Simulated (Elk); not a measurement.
# Eigenvalues along a path: AsSe (Fm-3m)

```
cell (Å)
  0.0000 2.3814 2.3814
  2.3814 0.0000 2.3814
  2.3814 2.3814 0.0000
atom  nuclear charge  fractional position
  1  33.00  0.0000 0.0000 0.0000
  2  34.00  0.5000 0.5000 0.5000
```

This is a prototype cell at a chosen volume, and whether it is the ground state is a separate question.

Computed with Elk 11.2.3 (with local patches); functional PBE, scalar-relativistic. Settings: a Γ-centred 11×11×11 k mesh, Fermi–Dirac smearing of 0.054 eV, R·Kmax = 7.5, lmax = 8, sphere radii As 2.14, Se 2.14 bohr, no spin polarisation. Methods: all-electron APW+lo with Dirac cores.

This run: nuclear charges 33 and 34.

Elk's basis wasn't converged run by run.

Path points, in fractions of the reciprocal vectors: Γ (0.000, 0.000, 0.000), X (0.500, 0.000, 0.500), U (0.625, 0.250, 0.625), K (0.375, 0.375, 0.750), L (0.500, 0.500, 0.500), W (0.500, 0.250, 0.750). The distance column jumps between branches of the path. Levels in eV from the Fermi level; bands 11 to 21, counted from the lowest band of the run. The gap is zero.

```
# k(1/Å) point b11 b12 b13 b14 b15 b16 b17 b18 b19 b20 b21
0.000 Γ -21.19 -4.73 -4.73 -4.73 -4.53 3.95 3.95 3.95 3.97 3.97 3.97
0.188 - -21.07 -6.34 -5.02 -5.02 -2.68 2.03 3.41 3.92 3.92 4.66 4.66
0.377 - -20.69 -7.78 -5.69 -5.69 -1.28 -0.11 2.36 4.26 4.26 6.14 6.14
0.565 - -20.07 -8.96 -6.48 -6.48 -3.92 1.35 2.09 4.83 4.83 8.23 8.23
0.754 - -19.22 -9.89 -7.20 -7.20 -6.53 0.52 4.69 5.59 5.59 9.28 10.77
0.942 - -18.20 -10.64 -8.75 -7.76 -7.76 -0.08 6.44 6.44 7.36 10.14 13.67
1.131 - -17.18 -11.44 -10.16 -8.11 -8.11 -0.45 7.19 7.19 9.76 10.93 15.20
1.319 X -16.65 -12.01 -10.51 -8.22 -8.22 -0.57 7.51 7.51 10.90 11.29 15.64
1.475 - -16.59 -11.92 -11.20 -8.13 -7.67 -0.16 6.58 7.19 10.62 12.40 13.87
1.630 - -16.43 -12.42 -11.67 -7.83 -6.77 1.02 4.93 6.37 9.86 12.17 12.68
1.786 U -16.27 -13.55 -11.26 -7.35 -5.90 2.78 3.28 5.34 8.77 10.70 11.03
2.593 K -16.27 -13.55 -11.26 -7.35 -5.90 2.78 3.28 5.34 8.77 10.70 11.03
2.768 - -16.57 -14.06 -10.62 -6.59 -4.93 1.56 3.75 5.66 7.41 9.25 9.36
2.943 - -17.51 -13.57 -9.80 -5.62 -3.88 0.06 2.62 6.13 7.92 7.97 8.47
3.118 - -18.56 -12.58 -8.83 -4.51 -2.70 -1.14 1.48 5.04 6.71 6.84 10.95
3.293 - -19.48 -11.31 -7.76 -3.64 -1.66 -1.36 0.42 4.19 5.72 5.90 10.64
3.468 - -20.22 -9.82 -6.67 -3.81 -0.70 -0.61 0.13 3.66 4.95 5.14 8.11
3.643 - -20.76 -8.16 -5.68 -4.29 -1.70 0.98 1.69 3.48 4.40 4.59 5.92
3.818 - -21.08 -6.40 -4.99 -4.62 -3.03 2.82 3.15 3.65 4.08 4.22 4.51
3.993 Γ -21.19 -4.73 -4.73 -4.73 -4.53 3.95 3.95 3.95 3.97 3.97 3.97
4.183 - -21.06 -6.63 -4.74 -4.74 -2.98 3.02 3.02 3.40 4.14 4.27 4.27
4.374 - -20.68 -8.75 -4.74 -4.74 -1.92 1.50 1.50 2.58 4.52 5.08 5.08
4.564 - -20.04 -10.85 -4.69 -4.69 -1.46 0.07 0.07 1.66 5.66 6.36 6.36
4.754 - -19.18 -12.81 -4.54 -4.54 -1.28 -1.13 -1.13 0.82 7.42 8.07 8.07
4.945 - -18.14 -14.52 -4.30 -4.30 -2.01 -2.01 -1.14 0.17 9.53 10.14 10.14
5.135 L -17.42 -15.47 -4.16 -4.16 -2.38 -2.38 -1.05 -0.11 11.35 12.28 12.28
5.291 - -17.35 -15.39 -5.19 -4.81 -2.58 -2.03 -0.15 0.93 10.05 10.76 12.48
5.446 - -17.15 -15.14 -6.76 -6.22 -2.57 -1.74 1.75 2.86 8.43 9.07 12.81
5.602 - -16.84 -14.74 -8.22 -7.71 -2.37 -1.42 3.82 4.95 7.02 7.68 13.37
5.757 - -16.47 -14.21 -9.43 -9.06 -2.11 -1.06 5.31 5.88 6.94 7.14 14.21
5.913 - -16.15 -13.66 -10.27 -10.12 -1.89 -0.76 5.11 5.14 8.31 8.43 15.37
6.068 W -16.01 -13.37 -10.58 -10.58 -1.80 -0.63 4.88 4.88 9.00 9.00 15.63
6.233 - -16.14 -13.05 -11.18 -9.86 -3.54 1.27 2.81 7.18 8.37 9.80 14.95
6.398 - -16.39 -12.25 -11.63 -9.11 -5.56 1.09 3.74 7.90 9.40 10.94 13.84
6.563 - -16.58 -11.91 -11.21 -8.48 -7.30 -0.12 6.14 7.61 10.58 12.37 13.16
6.728 X -16.65 -12.01 -10.51 -8.22 -8.22 -0.57 7.51 7.51 10.90 11.29 15.64
```

The Elk run behind this (2 atoms in its input) needed 33 s on one thread of Intel Xeon Platinum 8259CL (Skylake/Cascade Lake). The command was `OMP_NUM_THREADS=1 elk`. The host was shared with other jobs.
